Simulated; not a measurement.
**Relaxing AgPPt**

All numbers below come from an electronic-structure code, DFT PBE, scalar-relativistic, plane waves, PAW. Cutoff 420 eV, Γ-centred k mesh, Gaussian smearing, no spin polarisation in the final step.

AgPPt was placed on the matlockite structure type (P4/nmm, No. 129), with Ag in place of Pb, P in place of Cl, Pt in place of F, at a guessed volume.

```
CELL_PARAMETERS angstrom
3.78595 0.00000 0.00000
0.00000 3.78595 0.00000
0.00000 0.00000 6.66280
ATOMIC_POSITIONS crystal
Ag 0.50000 0.00000 0.20550
Ag 0.00000 0.50000 0.79450
P 0.50000 0.00000 0.64850
P 0.00000 0.50000 0.35150
Pt 0.00000 0.00000 0.00000
Pt 0.50000 0.50000 0.00000
```

Cell and atoms relax at zero pressure; the relaxation can't lower the symmetry of the start. After a coarse first stage the cell is made exact in the group found at 0.06 Å.

Energies over the elements count from the elements' standard structures at the same level, with no empirical corrections.

(1) What does it relax into?

(2) What are its volume, energy, density and gap?

Answers

(1) It keeps P4/nmm (No. 129), but not the shape of the type it started on. The result still has the matlockite structure. Conventional cell: a = 4.247 Å, c = 5.837 Å. Ag has 1 P at 2.48 Å; around P lie 4 Pt at 2.47 Å and 1 Ag at 2.48 Å; around Pt lie 4 P at 2.47 Å, 4 Ag at 2.99 Å and 4 Pt at 3.00 Å.

```cif
data_structure
_symmetry_space_group_name_H-M 'P4/nmm:1'
_symmetry_Int_Tables_number 129
_cell_length_a 4.2472
_cell_length_b 4.2472
_cell_length_c 5.8369
_cell_angle_alpha 90.000
_cell_angle_beta 90.000
_cell_angle_gamma 90.000
_cell_volume 105.29
loop_
_atom_site_label
_atom_site_type_symbol
_atom_site_symmetry_multiplicity
_atom_site_Wyckoff_symbol
_atom_site_fract_x
_atom_site_fract_y
_atom_site_fract_z
_atom_site_occupancy
Ag1 Ag 2 c 0.50000 0.00000 0.36017 1
P1 P 2 c 0.50000 0.00000 0.78520 1
Pt1 Pt 2 a 0.00000 0.00000 0.00000 1
```

(2) The volume per atom is 17.55 Å³. The density is 10.53 g/cm³ and the energy over the elements is -0.03 eV/atom. The gap on the 10×10×6 mesh is 0 eV (a metal).

The final run used a 10×10×6 mesh on its 6-atom cell and 0.10 eV smearing. The k mesh leaves about 4 meV/atom of noise in metals. Spin–orbit coupling is left out. A structure relaxed within its symmetry needn't be a true minimum. The steps took of the order of 5 core-minutes in all.